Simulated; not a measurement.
WC-type YP

Computed with an electronic-structure code (plane waves, PAW, 500 eV cutoff): r²SCAN, scalar-relativistic, no spin polarisation, 10×10×10 k-mesh, Gaussian smearing of 0.05 eV; PAW files: the program's generated set soft_2.

```xyz
2
Lattice="3.9110 0.0000 0.0000 -1.9555 3.3870 0.0000 0.0000 0.0000 3.5718" Properties=species:S:1:pos:R:3 pbc="T T T"
Y     0.0000    0.0000    0.0000
P     1.9555    1.1290    1.7859
```

This is a trial structure; measured cells of the compound in the Crystallography Open Database are in space group Fm-3m (rock salt).

Cell and atoms are those of this level's equilibrium.

Path: Γ–M–K–Γ–A–L–H–A | L–M | H–K, with Γ = (0.000, 0.000, 0.000), M = (0.500, 0.000, 0.000), K = (0.333, 0.333, 0.000), A = (0.000, 0.000, 0.500), L = (0.500, 0.000, 0.500), H = (0.333, 0.333, 0.500) in reciprocal vectors of the calculation's cell.

Problem. Is it a metal or an insulator, and if it has a gap, where are the band edges on this path?

Solution. A semimetal or zero-gap crystal: the filled and empty bands only touch or barely overlap.

Bands as a text map, energy in eV from the Fermi level (dashes), each leg drawn with the same width:
```
  4.86 |** *               ***   *  *  *      * ***      *     **  ** **   
  4.57 | *********      *****      *       *****   *      **    ***        
  4.29 | *    * * *         *   * *   *   ***   *   *  *  ****  *      **  
  4.00 |***      * *   *   *** *  *      *       **  *      * **   ***     
  3.71 | * ***    * **    **  *    * *  **            * *    ****     *  * 
  3.43 |*  ** ***  *  *  **  *      ****             * ***       **    ** *
  3.14 |         ** *    *              *                               *  
  2.86 |           * ****      * *                    *                  **
  2.57 |            ****               *                                  *
  2.29 |              *         *                      *                  *
  2.00 |             *          **    *                                  * 
  1.71 |            *  *          ****            *     **         **   *  
  1.43 |                       *      *        *** *    *            ***   
  1.14 |           *    *              *  *****     *  *  *****            
  0.86 |          *      *    *         **           **                    
  0.57 |         *                                             *           
  0.29 |** ***  *         ****                                  *          
  0.00 |-**---**-----------**------------------------------------**--------
 -0.29 |*  *              *  *                                             
 -0.57 |    *            *                                                 
 -0.86 |     ************     *   ****                  **       **       *
 -1.14 |   **   *               **    *                *       **        * 
 -1.43 |***      *       *******       *        ********      * *  *       
 -1.71 | *        *         *  *       **     **             * *    *   *  
 -2.00 |                *               ******        *   ***        * *   
 -2.29 |  *        *       *                                  *       *    
 -2.57 |            *  *        *        *           *       *        *    
 -2.86 |   *         **   *               ***             ***          * **
        Γ      M      K      Γ      A      L      H      AL       MH      K
```

Formal charges Y³⁺, P³⁻ balance and leave closed shells on every ion, yet the run finds no gap: the anions' valence bands overlap the cations' empty bands. Semilocal functionals make gaps too small, by up to about 1 eV in such compounds, so the real crystal may have a narrow gap or be a semimetal.

Run time: 31 s on 2 threads of Arm Neoverse V2 (shared host), peak memory 0.47 GiB.
